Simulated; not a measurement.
# Calculated with an electronic-structure code: CeSi2Ir3, settings compared

Run with:

```bash
dft run input.yaml --threads 1 --pin off --max-ram 2560MiB --backend cpu --events-out ev --progress --plain --runs-dir out
```

The input file (plane waves):

```yaml
crystal:
  lattice:
    - [5.90588694, 0.0, 0.0]
    - [-2.95294297, 5.11464906, 0.0]
    - [0.0, 0.0, 3.32543525]
  atoms:
    - { symbol: Ir, position: [0.0, 0.5, 0.5] }
    - { symbol: Ir, position: [0.5, 0.0, 0.5] }
    - { symbol: Ir, position: [0.5, 0.5, 0.5] }
    - { symbol: Si, position: [0.3333, 0.6667, 0.0] }
    - { symbol: Si, position: [0.6666, 0.3333, 0.0] }
    - { symbol: Ce, position: [0.0, 0.0, 0.0] }
  symmetry: { tolerance: 0.0003 }
kpoints:
  mp_grid: { grid: [4, 4, 5], shift: [0, 0, 0] }
magnetization:
  spin_polarized: false
scf:
  occupations: { method: fermi_dirac, width: 0.0249 }
hamiltonian:
  pseudopotentials: { kind: paw }
  xc: r2scan
basis:
  ecutwfc: 500
output:
  forces: true
  stress: true
  eigenvalues: true
relax:
  max_steps: 40
  cell: {}
```

Origin of the cell: a known structure type with other elements, at an estimated volume, so it need not be a known compound.

Output of this run (shortened):

```
SCF iter   1: F=—  HF=-43720.947363 eV  Δρ=1.06e-1  dr2=5.51e0  dr2_τ=1.40e-1
SCF iter   2: F=—  HF=-43718.953828 eV  Δρ=5.16e-2  dr2=1.10e0  dr2_τ=2.48e-1  defer=13
SCF iter   3: F=—  HF=-43719.027430 eV  Δρ=1.65e-2  dr2=2.76e-1  dr2_τ=9.96e-2  defer=13
SCF iter   4: F=—  HF=-43718.902534 eV  Δρ=5.77e-3  dr2=2.26e-2  dr2_τ=1.88e-3  defer=5
SCF iter   5: F=—  HF=-43718.622846 eV  Δρ=2.53e-3  dr2=7.03e-3  dr2_τ=2.22e-4  defer=3
[… 7 lines left out …]
SCF iter  13: F=—  HF=-43718.492119 eV  Δρ=1.66e-4  dr2=6.02e-5  dr2_τ=5.77e-6  defer=2
SCF iter  14: F=—  HF=-43718.492081 eV  Δρ=3.82e-5  dr2=1.48e-6  dr2_τ=1.59e-7  defer=2
SCF iter  15: F=—  HF=-43718.492057 eV  Δρ=6.74e-6  dr2=2.25e-8  dr2_τ=9.96e-9  defer=2
SCF iter  16: F=—  HF=-43718.492057 eV  Δρ=1.92e-6  dr2=3.28e-9  dr2_τ=9.76e-11  defer=2
SCF iter  17: F=-43718.492057 eV  HF=-43718.492057 eV  Δρ=1.32e-6  dr2=3.28e-9  dr2_τ=5.87e-11
relax step   1: F+E_penalty+E_count = -43718.492057 eV  Δ(F+E_penalty+E_count) = +0.000e0 eV  max|allowed force component| = 1.665e-16 eV/Å  Δτ_max = 0.0000 Å  P = +0.810 GPa  Ω = 100.450 Å³ […]
relax step   2: F+E_penalty+E_count = -43719.408874 eV  Δ(F+E_penalty+E_count) = -9.168e-1 eV  max|allowed force component| = 8.943e-17 eV/Å  Δτ_max = 0.0000 Å  P = +1.127 GPa  Ω = 99.041 Å³ […]
relax step   3: F+E_penalty+E_count = -43719.820403 eV  Δ(F+E_penalty+E_count) = -4.115e-1 eV  max|allowed force component| = 2.190e-16 eV/Å  Δτ_max = 0.0000 Å  P = +0.543 GPa  Ω = 98.202 Å³ […]
relax step   4: F+E_penalty+E_count = -43719.837673 eV  Δ(F+E_penalty+E_count) = -1.727e-2 eV  max|allowed force component| = 2.745e-16 eV/Å  Δτ_max = 0.0000 Å  P = +0.212 GPa  Ω = 98.143 Å³ […]
relax step   5: F+E_penalty+E_count = -43719.837882 eV  Δ(F+E_penalty+E_count) = -2.093e-4 eV  max|allowed force component| = 2.961e-16 eV/Å  Δτ_max = 0.0000 Å  P = -0.190 GPa  Ω = 98.340 Å³ […]
relax step   6: F+E_penalty+E_count = -43719.837968 eV  Δ(F+E_penalty+E_count) = -8.611e-5 eV  max|allowed force component| = 1.110e-16 eV/Å  Δτ_max = 0.0000 Å  P = +0.014 GPa  Ω = 98.251 Å³ […]
relax step   7: F+E_penalty+E_count = -43719.839253 eV  Δ(F+E_penalty+E_count) = -1.284e-3 eV  max|allowed force component| = 1.820e-16 eV/Å  Δτ_max = 0.0000 Å  P = +0.005 GPa  Ω = 98.251 Å³  stress off target by 6.04e-2 GPa […]
relax step   8: F+E_penalty+E_count = -43719.839257 eV  Δ(F+E_penalty+E_count) = -4.680e-6 eV  max|allowed force component| = 4.379e-16 eV/Å  Δτ_max = 0.0000 Å  P = -0.000 GPa  Ω = 98.250 Å³ […]
relax step   9: F+E_penalty+E_count = -43719.839246 eV  Δ(F+E_penalty+E_count) = +1.108e-5 eV  max|allowed force component| = 4.318e-16 eV/Å  Δτ_max = 0.0000 Å  P = -0.000 GPa  Ω = 98.250 Å³  stress off target by 1.43e-4 GPa […]
SCF 10 converged in 6 iterations: F = -43719.839246 eV  dr2 = 6.84e-12
basis re-selected at this cell: Δ(F+E_penalty+E_count) = +1.108e-5 eV, ΔP = -0.000 GPa vs the last step (what re-selecting the basis moved, of the pressure what is left beyond the Pulay corre […]
SCF converged after 6 iterations
Free energy (F): -43719.839246 eV
Harris-Foulkes:  -43719.839246 eV  (|F-HF|=5.09e-11)
Internal energy: -43719.832154 eV  (E = F + TS)
E sigma→0 (E₀):  -43719.835700 eV
Entropy (-TS):   -0.007092 eV (-1.182 meV/atom)
Fermi energy:    18.504650 eV
--- Per-component energies (eV) ---
  E_band       = -520.243431
  E_kinetic    = 2339.440921
  E_local      = -5441.689613  (includes V_loc(G=0)·N_el)
  E_nonlocal   = 218.457152
  E_hartree    = 2174.582751
  E_xc         = -1097.060487
  E_vxc        = -1391.555998  (∫ρ·V_xc dr)
  E_paw        = -34282.393173  (= ΣΔE_a)
  E_vpaw       = -676.662004  (= ΣTr[D̂ρ^β])
  E_aug_tail   = -0.000078  (compensation charges beyond the density's cutoff)
  E_vtau       = 82.600668  (kinetic-family band-sum trace: ∫τ·v_τ [+ j·A + Jᵃ·Aᵃ] dr)
  E_ewald      = -7630.148458
  E_core_change = -1.021170  (= ΣΔE_core)
  E_smearing   = -0.007092  (= −TS)
  Σ components = -43719.839246   (vs F -43719.839246, Δ=0.00e0)
--- Forces (eV/Å), atoms counted from 1 ---
  atom   1  Ir    -0.000000     0.000000     0.000000
  atom   2  Ir     0.000000    -0.000000     0.000000
  atom   3  Ir    -0.000000    -0.000000     0.000000
  atom   4  Si    -0.000000     0.000000     0.000000
  atom   5  Si     0.000000    -0.000000     0.000000
  atom   6  Ce     0.000000     0.000000     0.000000
  max |Σ_I F_I| component: 7.40e-17 eV/Å
--- Stress (GPa, compression-positive) ---
       -0.000143       0.000000       0.000000
        0.000000      -0.000143      -0.000000
        0.000000      -0.000000      -0.000048
  P = ⅓ Tr σ = -0.0001 GPa (-0.001 kbar)
--- Relaxed structure (7 steps of the walk, 7 accepted, 2 SCFs on fresh bases) ---
  F+E_penalty+E_count = -43719.839246 eV   max|allowed force component| = 4.318e-16 eV/Å   (the final SCF, on the basis selected at the relaxed cell)
  cell:  # Å, volume = 98.2504 Å³
    - [5.541558, -2.708e-7, 0.0]
    - [-2.770779, 4.799130, 0.0]
    - [0.0, 0.0, 3.694368]
  atoms:
    - { symbol: Ir, position: [2.775e-17, 0.500000, 0.5] }
    - { symbol: Ir, position: [0.5, 0.0, 0.5] }
    - { symbol: Ir, position: [0.500000, 0.500000, 0.5] }
    - { symbol: Si, position: [0.333333, 0.666667, 0.0] }
    - { symbol: Si, position: [0.666667, 0.333333, 0.0] }
    - { symbol: Ce, position: [-5.393e-18, 0.0, 0.0] }
```

The same input was run again with these changes:

1. `basis.xc_grid` default → 2
2. `scf.lower_state_search` default → "off"; `basis.ecutwfc` 500 → "450 eV"
3. `scf.initial_density.chi_scale` default → 0.1; `hamiltonian.hubbard` default → { sites: [{ species: Ce, l: f, u_eff: 8.0 }], double_counting: fll }
4. `crystal.lattice` scaled; `scf.max_iter` default → 100

```tsv
run	end	SCF iterations	volume (Å³/atom)	max force component (eV/Å)	gap on mesh (eV)	moment (μB)	ΔE(σ→0) (meV/atom)
base	converged	83	16.38	0.000	–	–	0
1	converged	82	16.38	0.000	–	–	0.00
2	converged	87	16.38	0.000	–	–	1.36
3	converged	87	16.48	0.000	–	–	–
4	converged	133	16.38	0.000	–	–	–
```

Energies are compared only where functional, datasets, charge and starting cell are the same.

Caveats of the base run: f shells without a U or exact exchange are poorly placed; no spin polarisation, so a magnetic state may lie lower; no spin-orbit coupling, though heavy elements are present; the k mesh is coarse if the cell is a metal; the relaxation held the start's symmetry, so the end may be a saddle point.

Run 2: the cutoff lies below the datasets' advice.
Run 4: no dispersion correction, so spacings can come out too large where layers or molecules are weakly bound.

The base run took 71 s on 1 thread of Intel(R) Xeon(R) 6975P-C (Granite Rapids), on a shared host, peak memory 0.78 GiB, from the program's own first density.
